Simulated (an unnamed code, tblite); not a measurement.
## A script for CsCdF₃ (GFN2-xTB)

These are simulated results from tblite 0.8.0, not measurements. The cell was built from a prototype and was relaxed with r2SCAN in plane waves (unnamed code). It may be hypothetical. All runs are without spin polarisation.

The symmetry is Pm-3m (No. 221, cubic); conventional cell a = 4.476 Å, 17.94 Å³ an atom. Cs has 12 F at 3.17 Å; Cd has 6 F at 2.24 Å; F has 2 Cd at 2.24 Å and 4 Cs at 3.17 Å.

tblite solves periodic systems at the zone centre alone, so the script builds a cluster of 2×2×2 conventional cells (40 atoms), which folds in a coarse mesh of k points.

Input script:

```python
import json
from ase import Atoms
from ase.build import make_supercell
from ase.units import Bohr, GPa, Hartree
from tblite.interface import Calculator

atoms = Atoms(['Cs', 'Cd', 'F', 'F', 'F'],
              cell=[[4.476359, 0.0, -0.0], [0.0, 4.476359, 0.0], [-0.0, 0.0, 4.476359]],
              scaled_positions=[[0.0, 0.0, -0.0], [0.5, 0.5, 0.5], [0.5, 0.5, 0.0], [0.5, -0.0, 0.5], [-0.0, 0.5, 0.5]],
              pbc=True)
cluster = make_supercell(atoms, [[2, 0, 0], [0, 2, 0], [0, 0, 2]])
calc = Calculator('GFN2-xTB', cluster.numbers, cluster.positions / Bohr, lattice=cluster.cell[:] / Bohr, periodic=cluster.pbc)
calc.set('temperature', 0.02 / Hartree)
calc.set('max-iter', 150)
res = calc.singlepoint()
levels = res.get('orbital-energies') * Hartree
nv = round(res.get('orbital-occupations').sum() / 2)
cells = len(cluster) // len(atoms)
out = {'energy_per_cell': res.get('energy') * Hartree / cells, 'homo': levels[nv - 1], 'lumo': levels[nv],
       'stress': (-res.get('virial') * Hartree / cluster.get_volume() / GPa).tolist(), 'charges': res.get('charges')[:len(atoms)].tolist(), 'electrons': 2 * nv / cells}
json.dump(out, open('results.json', 'w'))
for key, value in out.items():
    print(key, value)
```

Command: `python run.py`.

Output:

```
------------------------------------------------------------
  cycle        total energy    energy error   density error
------------------------------------------------------------
      1     -116.2592686205  -1.1629857E+02   4.0135865E-01
      2     -119.8403237242  -3.5810551E+00   1.7473541E-01
      3     -115.2370862547   4.6032375E+00   3.6884496E-01
      4     -116.5242373189  -1.2871511E+00   3.0827036E-01
      5     -120.3335186701  -3.8092814E+00   1.1094381E-01
      6     -119.6686238548   6.6489482E-01   1.5007437E-01
      7     -119.6280683700   4.0555485E-02   1.4838251E-01
      8     -120.1665644804  -5.3849611E-01   1.1538268E-01
      9     -120.3995826581  -2.3301818E-01   1.0164987E-01
     10     -121.1377618868  -7.3817923E-01   4.9835161E-02
     11     -119.0508110249   2.0869509E+00   1.8160026E-01
     12     -120.1599761113  -1.1091651E+00   1.1577678E-01
     13     -121.3122455889  -1.1522695E+00   2.6437799E-02
     14     -120.8351066743   4.7713891E-01   7.4088825E-02
     15     -120.6943434481   1.4076323E-01   9.0524925E-02
     16     -120.7892742938  -9.4930846E-02   7.7197095E-02
     17     -121.3136700072  -5.2439571E-01   2.6326936E-02
     18     -121.3308671698  -1.7197163E-02   2.2229173E-02
     19     -121.3357988756  -4.9317058E-03   2.0985001E-02
     20     -121.3271199475   8.6789281E-03   2.3536393E-02
     21     -121.3581366194  -3.1016672E-02   1.4425180E-02
     22     -121.3748176185  -1.6680999E-02   5.7892665E-03
     23     -121.3747751341   4.2484433E-05   5.8447105E-03
     24     -121.3766015738  -1.8264397E-03   3.8101309E-03
     25     -121.3767043782  -1.0280440E-04   3.6709688E-03
     26     -121.3774957855  -7.9140731E-04   2.2406595E-03
     27     -121.3776730341  -1.7724862E-04   1.7754348E-03
     28     -121.3778823774  -2.0934326E-04   9.5994190E-04
     29     -121.3779249668  -4.2589489E-05   6.8649852E-04
     30     -121.3779621283  -3.7161449E-05   2.7527757E-04
     31     -121.3779663684  -4.2401056E-06   1.7556702E-04
     32     -121.3779653661   1.0022513E-06   2.0358642E-04
     33     -121.3779558021   9.5640595E-06   3.7846972E-04
     34     -121.3779685260  -1.2723953E-05   8.8192777E-05
     35     -121.3779691464  -6.2039629E-07   3.5020280E-05
     36     -121.3779691715  -2.5074868E-08   3.0704263E-05
     37     -121.3779692526  -8.1132214E-08   8.0273509E-06
------------------------------------------------------------

energy_per_cell -412.85784702342585
homo -13.948400985995093
lumo -12.914826237770498
stress [[-4.212485618413461, 4.161007666657465e-06, 4.161006951800639e-06], [4.161007667997836e-06, -4.212485618548325, 4.161007350224155e-06], [4.161006951439248e-06, 4.161007349162578e-06, -4.212485618596866]]
charges [0.6544128474508634, 0.4098132461403631, -0.3547412201185094, -0.35474122006231434, -0.35474122006739184]
electrons 24.0
```

The cycle table is in hartree for the whole cluster, and the lines after it are in eV (the energy for one cell). The printed stress is in GPa and positive in compression, and the pressure is its mean diagonal.

GFN2-xTB gives a gap of 1.03 eV. On the same cell, plane-wave PBE (unnamed code, 6×6×6 k points and the special points) gives a gap of 3.39 eV and r2SCAN a gap of 4.15 eV; on shared hosts these took about 3.2 and 8.7 core-seconds on the 5-atom cell. Spin-orbit coupling, left out in all these runs, can cut or reorder the gap by tenths of an eV, up to about 1 eV with Pb or Bi. xTB was fitted to molecules, so gaps, charges and pressures of solids can be far off, and the gap also depends on the size of the cluster.

The pressure on this cell is -4.2 GPa (positive in compression).

xTB was fitted mostly to molecules, and a small cluster samples few k points, so gaps, pressures and kinks along a curve can be far from a solid's.

The runs are scalar-relativistic, without spin-orbit coupling.
